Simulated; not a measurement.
A trial structure of Al4Ni was built thus: random cell by space group and Wyckoff sites (R-3c, No. 167). Lengths were set from tabulated atomic sizes, so they are only a guess.

```yaml
crystal:
  lattice:
    - [3.26326, 1.88405, 4.25052]
    - [-3.26326, 1.88405, 4.25052]
    - [0.00000, -3.76809, 4.25052]
  atoms:
    - { symbol: Al, position: [0.90575, 0.59425, 0.25000] }
    - { symbol: Al, position: [0.25000, 0.90575, 0.59425] }
    - { symbol: Al, position: [0.59425, 0.25000, 0.90575] }
    - { symbol: Al, position: [0.09425, 0.40575, 0.75000] }
    - { symbol: Al, position: [0.75000, 0.09425, 0.40575] }
    - { symbol: Al, position: [0.40575, 0.75000, 0.09425] }
    - { symbol: Al, position: [0.25000, 0.25000, 0.25000] }
    - { symbol: Al, position: [0.75000, 0.75000, 0.75000] }
    - { symbol: Ni, position: [0.00000, 0.00000, 0.00000] }
    - { symbol: Ni, position: [0.50000, 0.50000, 0.50000] }
```

All numbers below come from DFT PBE, scalar-relativistic, plane waves, PAW. Cutoff 420 eV, Gaussian smearing, Γ-centred meshes. Cell and atoms relax first on a coarse mesh, the cell is then made exact in the group found at 0.06 to 0.08 Å, and last on a converged mesh; the steps can't lower the symmetry of their start. Collinear spin, starting moments Ni 2.0 (×2) μB; the moments died out early, so the last step has no spin.

A guess keeps its type if space group and coordination stay and the shape of the cell changes little (axis ratios within about 15 %, angles within 6°); the volume may change.

Task: Does it keep its structure type, or change into something else?

Result: It doesn't keep its type. The symmetry stays R-3c (No. 167). The volume per atom stays near 15.7 Å³. The shortest distance goes from 2.25 Å (Al–Al) to 2.44 Å (Al–Ni). The ratio c/a of the conventional cell changes by a factor of 0.71. Counting neighbours within 15 % of an atom's shortest distance, the start has Al 3, Ni 6 and the end Al 3/11, Ni 8. In detail, at the end around Al on a site of symmetry 2 lie 2 Ni at 2.44 Å and 7 Al at 2.76–2.85 Å; around Al on a site of symmetry 32 lie 2 Ni at 2.55 Å and 9 Al at 2.76–2.85 Å; Ni has 8 Al at 2.44–2.55 Å.

```yaml
crystal:
  lattice:
    - [3.65343, 2.10931, 3.39902]
    - [-3.65343, 2.10931, 3.39902]
    - [0.00000, -4.21862, 3.39902]
  atoms:
    - { symbol: Al, position: [0.87162, 0.62838, 0.25000] }
    - { symbol: Al, position: [0.25000, 0.87162, 0.62838] }
    - { symbol: Al, position: [0.62838, 0.25000, 0.87162] }
    - { symbol: Al, position: [0.12838, 0.37162, 0.75000] }
    - { symbol: Al, position: [0.75000, 0.12838, 0.37162] }
    - { symbol: Al, position: [0.37162, 0.75000, 0.12838] }
    - { symbol: Al, position: [0.25000, 0.25000, 0.25000] }
    - { symbol: Al, position: [0.75000, 0.75000, 0.75000] }
    - { symbol: Ni, position: [0.00000, 0.00000, 0.00000] }
    - { symbol: Ni, position: [0.50000, 0.50000, 0.50000] }
```

The zero of energy is the elements' standard structures at the same level; no fitted shifts are applied.

Task: At what energy does it end?

Result: −0.19 eV/atom.

The last run used a 6×6×6 mesh for its 10-atom cell and Gaussian smearing of 0.10 eV. Trial moments died out on the coarse mesh, so the last step has no spin; another magnetic start might hold. A later test with randomly moved atoms came back to the same energy, though modes that don't fit the test's cell weren't probed. Another cell of the same search, in P4/nmm, lies 52 meV/atom lower, so this cell isn't the stable form at this level.

In counts of neighbours, a slash parts the counts of unlike sites.

Cost: 3 of the runs behind this (PBE cell relaxation; inputs of 10 atoms) needed 39 s to 3 min of wall time each, on one thread of Intel Xeon Platinum 8375C (Ice Lake). Launch command: `dft run input.yaml --threads 1 --pin off --max-ram 2560MiB --backend cpu --events-out ev --progress --plain --runs-dir out`. The hosts were shared with other jobs. The program was a development build.
